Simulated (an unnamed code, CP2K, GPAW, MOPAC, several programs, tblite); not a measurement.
What each method gives for SrTe (CsCl type)

SrTe (CsCl type), relaxed with r2SCAN in the unnamed code, was computed with several methods. The symmetry is Pm-3m (No. 221, cubic); a = 4.079 Å in the conventional setting, 33.93 Å³ an atom. Around Sr lie 8 Te at 3.53 Å; around Te lie 8 Sr at 3.53 Å. Values at 0 K without nuclear motion; spin polarisation is off, and the phase may be a hypothetical one.

```
CELL_PARAMETERS angstrom
4.07897 0.00000 0.00000
0.00000 4.07897 0.00000
0.00000 0.00000 4.07897
ATOMIC_POSITIONS crystal
Sr 0.00000 0.00000 0.00000
Te 0.50000 0.50000 0.50000
```

Gaps and times are for a single point on this cell; volume and bulk modulus come from each method's own relaxation or energy curve at fixed shape. Times are rough, from shared hosts (Arm Neoverse V2), and each method has its own mesh and cell size. A dagger marks a closed or tiny gap in a crystal that DFT finds insulating: a failure of the method or a wrong SCF state. PM6 (MOPAC) and GFN1-xTB (tblite): levels, charges or heat of formation failed a check of plausibility, so no values are given. PM6 (MOPAC), PM7 (MOPAC), GFN1-xTB (tblite), GFN2-xTB (tblite) treat a cluster of cells at its zone centre, which samples few k points: where these miss a band edge, the gap comes out too large for that reason alone. Gaps from k meshes are read at a limited set of points (mesh, symmetry points, PBE's band edges), so each method's own least gap may be somewhat smaller. xTB and the PM methods were fitted mostly to molecules, and can miss a solid's gap by electronvolts. Minimal bases can be far off for gaps. GLLB-SC's gap includes the derivative discontinuity. d marks a direct gap, i an indirect one (no mark: not told apart), a dash a value that wasn't computed or didn't pass its checks.

```
                              method              kind  gap (eV)  own volume (Å³/atom)  bulk modulus (GPa)  atoms computed  processor time
                         PM6 (MOPAC)    semi-empirical         –                     –                   –              16               –
                         PM7 (MOPAC)    semi-empirical      7.15                     –                   –              16               –
light PBE (260 eV and a coarse mesh)  light plane-wave    0.24 d                     –                   –               2          0.77 s
                   GFN1-xTB (tblite)     tight binding         –                     –                   –              16               –
                   GFN2-xTB (tblite)     tight binding     0.03†                     –                   –              16               –
                                 PBE         semilocal    0.47 d                 34.13                  36               2           1.8 s
                      PBE/SZV (CP2K)       small basis    0.41 i                     –                   –               2               –
                              r2SCAN         semilocal    0.91 d                 33.93                  38               2           4.2 s
                     PBE/DZVP (CP2K)       small basis    0.39 d                 34.72                  35               2               –
                      GLLB-SC (GPAW)   model potential      1.72                     –                   –               2               –
              PBE/single zeta (GPAW)       small basis    0.48 d                     –                   –               2               –
```

Against r2SCAN (0.91 eV) and with closed or daggered gaps left aside, the nearest gap at the points sampled is that of PBE/single zeta (GPAW) (-0.43 eV) and the farthest that of PM7 (MOPAC) (+6.24 eV). r2SCAN is only a yardstick of convenience: semilocal gaps usually lie below measured ones, which GLLB-SC and hybrids aim to mend.

Volumes against r2SCAN's: PBE +0.6 %, PBE/DZVP (CP2K) +2.3 %.

No spin-orbit coupling is included; it can move band edges with weight on the heavy atoms by tenths of an eV.
